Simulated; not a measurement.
**Trial structures of MgSe5: starts and ends**

Level of theory: DFT PBE, scalar-relativistic, plane waves, PAW. Settings: cutoff 420 eV, Γ-centred meshes spaced at most about 0.3 Å⁻¹, and about 0.25 Å⁻¹ or finer for metals (2π included), Gaussian smearing. No spin polarisation in the final relaxations.

Each guess was relaxed in cell and atoms at zero pressure, within the symmetry of its start. All energies are static (0 K, no zero-point motion). Coordination counts Se atoms around Mg (those within 1.25 times the shortest such distance or 1.15 times the sum of covalent radii; a plus sign parts nearer from farther groups; the shortest distance is added where it is long for a bond).

| guess | made from | start group | V start (Å³/atom) | end group | V end (Å³/atom) | coordination at the end | gap on mesh (eV) | E over the lowest end (meV/atom) |
| --- | --- | --- | --- | --- | --- | --- | --- | --- |
| 1 | random cell | P-6m2 | 25.4 | P-6m2 | 23.3 | Mg 6 | 0 | 62 |
| 2 | LuCu5 type | F-43m | 25.5 | F-43m | 22.1 | Mg 16 from 3.4 Å | 0 | 531 |
| 3 | SnAu5 type | R32 | 22.0 | R32 | 25.6 | Mg 6+2 | 0 | 0 |
| 4 | random cell | P6/mmm | 28.3 | ? | ? | ? | ? | ? |

Guess 4 as it starts:

```yaml
crystal:
  lattice:
    - [4.53166, 0.00000, 0.00000]
    - [-2.26583, 3.92453, 0.00000]
    - [0.00000, 0.00000, 9.54333]
  atoms:
    - { symbol: Mg, position: [0.00000, 0.00000, 0.50000] }
    - { symbol: Se, position: [0.33333, 0.66667, 0.00000] }
    - { symbol: Se, position: [0.66667, 0.33333, 0.00000] }
    - { symbol: Se, position: [0.00000, 0.00000, 0.00000] }
    - { symbol: Se, position: [0.00000, 0.00000, 0.70137] }
    - { symbol: Se, position: [0.00000, 0.00000, 0.29863] }
```

Problem. Predict the end of this guess and its energy over the lowest end.

Solution. It ends in space group P6/mmm (No. 191), with a = 4.988 Å, c = 9.802 Å, 35.2 Å³/atom and no gap. It lies 0.64 eV/atom over the lowest end, above guess 2 and so the highest of the set. Counting Se atoms around Mg, this end has Mg 2 and the lowest (guess 3) has Mg 6+2. This end holds Se–Se units of three or more atoms (shortest 2.54 Å); the lowest (guess 3) holds Se–Se nets (shortest 2.62 Å).

```
Mg Se
1.0
     4.98846    0.00000    0.00000
    -2.49423    4.32013    0.00000
     0.00000    0.00000    9.80238
Mg Se
1 5
Direct
  0.00000 0.00000 0.50000
  0.33333 0.66667 0.00000
  0.66667 0.33333 0.00000
  0.00000 0.00000 0.00000
  0.00000 0.00000 0.74053
  0.00000 0.00000 0.25947
```

Formation energies are uncorrected and refer to the elements' standard structures at the same level.

Problem. Is the lowest end bound against the elements?

Solution. Yes: its formation energy is −0.11 eV/atom. A negative formation energy is needed for stability but isn't enough: competing phases decide.

No dispersion correction is applied, so the spacing and binding between layers, chains or molecules are poorly described (P-6m2), and this can change margins and order among such cells. A magnetic state wasn't ruled out in cells without spin, among them R32, F-43m, P6/mmm. The reference form of Se is held partly by dispersion forces, which this level lacks. Cells relaxed within their symmetry can be saddle points. A lower structure may well exist outside this small set. Some structure types and database cells were kept out of the candidates from the start, so a known form may be missing.

Run times: 4 of the runs behind this (PBE cell relaxation; inputs of 6 atoms) needed 45 s to 3.9 min of wall time each, on one thread of Intel Xeon at 2.7 GHz. Launch command: `dft run input.yaml --threads 1 --pin off --max-ram 2560MiB --backend cpu --events-out ev --progress --plain --runs-dir out`. The hosts were shared, and the program was a development build.
